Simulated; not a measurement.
## KAcTe2 in the NaFeO2-type structure

Level of theory: DFT, r²SCAN, scalar-relativistic, no spin polarisation; plane waves to 600 eV with PAW datasets, Γ-centred 6×6×6 mesh, 0.05 eV Gaussian smearing. The datasets are the program's generated set soft_2.

```yaml
crystal:
  lattice:
    - [2.42347, 1.39919, 8.19905]
    - [-2.42347, 1.39919, 8.19905]
    - [0.00000, -2.79839, 8.19905]
  atoms:
    - { symbol: K, position: [0.50000, 0.50000, 0.50000] }
    - { symbol: Ac, position: [0.00000, 0.00000, 0.00000] }
    - { symbol: Te, position: [0.25827, 0.25827, 0.25827] }
    - { symbol: Te, position: [0.74173, 0.74173, 0.74173] }
```

The start was a prototype's sites filled with these elements, not a measured cell.

The cell above was scaled in volume, and shape and atoms were relaxed at each volume within its symmetry. Energies are counted from the cell above.

```json
{"V (Å³/atom)": "40.04", "ΔE (meV/atom)": "5.8", "P (GPa)": "1.13", "gap on the mesh (eV)": "2.17"}
{"V (Å³/atom)": "40.87", "ΔE (meV/atom)": "1.5", "P (GPa)": "0.55", "gap on the mesh (eV)": "2.21"}
{"V (Å³/atom)": "41.70", "ΔE (meV/atom)": "0.0", "P (GPa)": "0.03", "gap on the mesh (eV)": "2.25"}
{"V (Å³/atom)": "42.54", "ΔE (meV/atom)": "1.1", "P (GPa)": "-0.44", "gap on the mesh (eV)": "2.29"}
{"V (Å³/atom)": "43.37", "ΔE (meV/atom)": "4.4", "P (GPa)": "-0.84", "gap on the mesh (eV)": "2.32"}
{"V (Å³/atom)": "44.62", "ΔE (meV/atom)": "13.1", "P (GPa)": "-1.38", "gap on the mesh (eV)": "2.37"}
```

Task: What do the points give for the equilibrium volume, the bulk modulus and its pressure derivative (third-order Birch–Murnaghan)?

Result: V0 = 41.75 Å³/atom, B0 = 24 GPa, B0′ = 4.8.

B0·V0 = 24.2 GPa × 41.75 Å³ = 6.30 eV/atom sets the scale: near the minimum ΔE ≈ ½ B0 V0 x², with x = V/V0 − 1, and a pressure of 0.24 GPa squeezes the volume by about 1 %. At the ends of the curve: x = −4.1 % predicts 5.3 meV/atom and the run gives 5.8; x = +6.9 % predicts 14.9 meV/atom and the run gives 13.1. The lopsidedness is anharmonic: atoms resist being pushed together more than being pulled apart.

Kohn–Sham gaps of semilocal functionals lie under measured ones, often by a third or more. Spin–orbit coupling, which matters for such heavy elements, is left out.

Wall times with 4 atoms in the input, where recorded: r2SCAN fixed-volume relaxation (5 runs), 60 to 74 s each; r2SCAN single point, 66 s. They ran on 4 threads (processor not recorded). This isn't a like-for-like benchmark. The program was a development build.
